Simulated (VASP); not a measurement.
# Pb: nudged elastic band

Pb, defect, 15 atoms in the cell. PBE, nudged elastic band; PAW potentials Pb_d (PBE set).

Path: a Pb atom hops into a neighbouring Pb vacancy; Moving images: 1.

## Input

INCAR.step1:
```
PREC     = Normal         # precision mode
ENCUT    = 250            # plane-wave cutoff, eV
EDIFF    = 1E-6           # SCF threshold, eV
ISMEAR   = 1              # smearing method
SIGMA    = 0.1            # smearing width, eV
LREAL    = F              # projectors in reciprocal space
LASPH    = T              # aspherical terms in the spheres
NELM     = 100            # most SCF steps
ALGO     = Normal         # electronic algorithm
LWAVE    = F              # write WAVECAR
LCHARG   = F              # write CHGCAR
IBRION   = 2              # ionic algorithm
NSW      = 100            # ionic steps
ISIF     = 2              # what is computed and relaxed
EDIFFG   = -0.02          # ionic threshold
POTIM    = 0.5            # step
KPAR     = 8             
```

INCAR.step3, as INCAR.step1 but for:
```
- IBRION = 2
- ISIF = 2
- EDIFFG = -0.02
- POTIM = 0.5
+ IBRION = 1
+ POTIM = 0.3
+ EDIFFG = -0.05
+ SPRING = -5
+ IMAGES = 1
```

KPOINTS:
```
k-points
0
Gamma
  4 4 2
```

00/POSCAR:
```
Pb
1.0
    6.0772136270     -3.5006399200      0.0000000000
    6.0772136270      3.5006399200      0.0000000000
   -4.2309252750      0.0000000000     12.1904497348
Pb
15
Direct
    0.4573617737      0.4573617737      0.8641778718
    0.4593806796      0.9522802297      0.3590598847
    0.4581136425      0.9511400610      0.8661724773
    0.9522802297      0.4593806796      0.3590598847
    0.9511400610      0.4581136425      0.8661724773
    0.9543243440      0.9543243440      0.3593562822
    0.9520405985      0.9520405985      0.8628241649
    0.0429583924      0.0429583924      0.1369726005
    0.0439887134      0.0439887134      0.6331917267
    0.0505849148      0.5459028728      0.1461817667
    0.0479638785      0.5412288050      0.6340051385
    0.5459028728      0.0505849148      0.1461817667
    0.5412288050      0.0479638785      0.6340051385
    0.5464445735      0.5464445735      0.1439295693
    0.5420323155      0.5420323155      0.6255631502
```

01/POSCAR:
```
Pb
1.0
    6.0772136270     -3.5006399200      0.0000000000
    6.0772136270      3.5006399200      0.0000000000
   -4.2309252750      0.0000000000     12.1904497348
Pb
15
Direct
    0.4585082447      0.4585082447      0.8692477369
    0.4621255689      0.9552080254      0.3716509349
    0.4591550430      0.9533273766      0.8691189986
    0.9552080254      0.4621255689      0.3716509349
    0.9533273766      0.4591550430      0.8691189986
    0.9582175860      0.9582175860      0.3722058289
    0.9575908322      0.9575908322      0.8720494299
    0.0485086257      0.0485086257      0.1461978139
    0.0478818928      0.0478818928      0.6460413490
    0.0527719436      0.5469444749      0.1491282356
    0.0508915072      0.5439737931      0.6465962422
    0.5469444749      0.0527719436      0.1491282356
    0.5439737931      0.0508915072      0.6465962422
    0.5475911264      0.5475911264      0.1489994045
    0.5030497546      0.5030497546      0.5091235143
```

02/POSCAR:
```
Pb
1.0
    6.0772136270     -3.5006399200      0.0000000000
    6.0772136270      3.5006399200      0.0000000000
   -4.2309252750      0.0000000000     12.1904497348
Pb
15
Direct
    0.4596547157      0.4596547157      0.8743176021
    0.4648704582      0.9581358211      0.3842419851
    0.4601964434      0.9555146922      0.8720655199
    0.9581358211      0.4648704582      0.3842419851
    0.9555146922      0.4601964434      0.8720655199
    0.9621108280      0.9621108280      0.3850553757
    0.9631410660      0.9631410660      0.8812746948
    0.0540588589      0.0540588589      0.1554230273
    0.0517750722      0.0517750722      0.6588909713
    0.0549589724      0.5479860771      0.1520747044
    0.0538191359      0.5467187811      0.6591873459
    0.5479860771      0.0549589724      0.1520747044
    0.5467187811      0.0538191359      0.6591873459
    0.5487376793      0.5487376793      0.1540692397
    0.4640671936      0.4640671936      0.3926838784
```

POSCAR.step1:
```
Pb
1.0
    6.0772136270     -3.5006399200      0.0000000000
    6.0772136270      3.5006399200      0.0000000000
   -4.2309252750      0.0000000000     12.1904497348
Pb
15
Direct
    0.4542542050      0.4542542050      0.8631461000
    0.4542542050      0.9542542050      0.3631461000
    0.4542542050      0.9542542050      0.8631461000
    0.9542542050      0.4542542050      0.3631461000
    0.9542542050      0.4542542050      0.8631461000
    0.9542542050      0.9542542050      0.3631461000
    0.9542542050      0.9542542050      0.8631461000
    0.0457457950      0.0457457950      0.1368539000
    0.0457457950      0.0457457950      0.6368539000
    0.0457457950      0.5457457950      0.1368539000
    0.0457457950      0.5457457950      0.6368539000
    0.5457457950      0.0457457950      0.1368539000
    0.5457457950      0.0457457950      0.6368539000
    0.5457457950      0.5457457950      0.1368539000
    0.5457457950      0.5457457950      0.6368539000
```

POSCAR.step2:
```
Pb
1.0
    6.0772136270     -3.5006399200      0.0000000000
    6.0772136270      3.5006399200      0.0000000000
   -4.2309252750      0.0000000000     12.1904497348
Pb
15
Direct
    0.4542542050      0.4542542050      0.8631461000
    0.4542542050      0.9542542050      0.3631461000
    0.4542542050      0.9542542050      0.8631461000
    0.9542542050      0.4542542050      0.3631461000
    0.9542542050      0.4542542050      0.8631461000
    0.9542542050      0.9542542050      0.3631461000
    0.9542542050      0.9542542050      0.8631461000
    0.0457457950      0.0457457950      0.1368539000
    0.0457457950      0.0457457950      0.6368539000
    0.0457457950      0.5457457950      0.1368539000
    0.0457457950      0.5457457950      0.6368539000
    0.5457457950      0.0457457950      0.1368539000
    0.5457457950      0.0457457950      0.6368539000
    0.5457457950      0.5457457950      0.1368539000
    0.4542542050      0.4542542050      0.3631461000
```

Commands (each step's output is kept before the next begins):
```
cat potpaw_PBE.64/Pb_d/POTCAR > POTCAR
cp INCAR.step1 INCAR
cp POSCAR.step1 POSCAR
mpirun -np 8 vasp_std > vasp.out
cp POSCAR.step2 POSCAR
mpirun -np 8 vasp_std > vasp.out
# 00 and 02 hold the relaxed ends; the images between are interpolated (pair-distance (IDPP))
cp INCAR.step3 INCAR
mpirun -np 8 vasp_std > vasp.out
```

## Result

- Barrier (eV): 0.096
- Barrier of the reverse step (eV): 0.096
- Energy of the second end over the first (eV): 0.000
- Top of the path (share of its length): 0.50
- Length of the path (Å): 2.97
- Steps of the band: 3
- Ionic steps, all stages: 31
- Electronic steps, all stages: 258

Energy along the relaxed band:

| Image | Distance along the path (Å) | Energy above the first end (eV) | Slope along the path (eV/Å) | Largest force across the path (eV/Å) |
|---|---|---|---|---|
| 0 | 0.000 | 0.000 | relaxed end |  |
| 1 | 1.484 | 0.096 | -0.000 | 0.016 |
| 2 | 2.969 | -0.000 | relaxed end |  |

The cell is Pb (16 atoms) with one Pb atom missing.

The two ends have the same energy within 0.01 eV.

Limits: the cell holds 15 atoms, so the vacancy or interstitial meets its own images and the barrier isn't that of a lone defect; the middle image stays on the straight, symmetric line between the sites; a way around it wasn't tried; a single image in the middle can't show two humps with a dip between them, and says nothing of the springs.

VASP 6.6.1 took 610 s on 8 cores (Intel Xeon Platinum 8559C (Emerald Rapids)), a shared host.
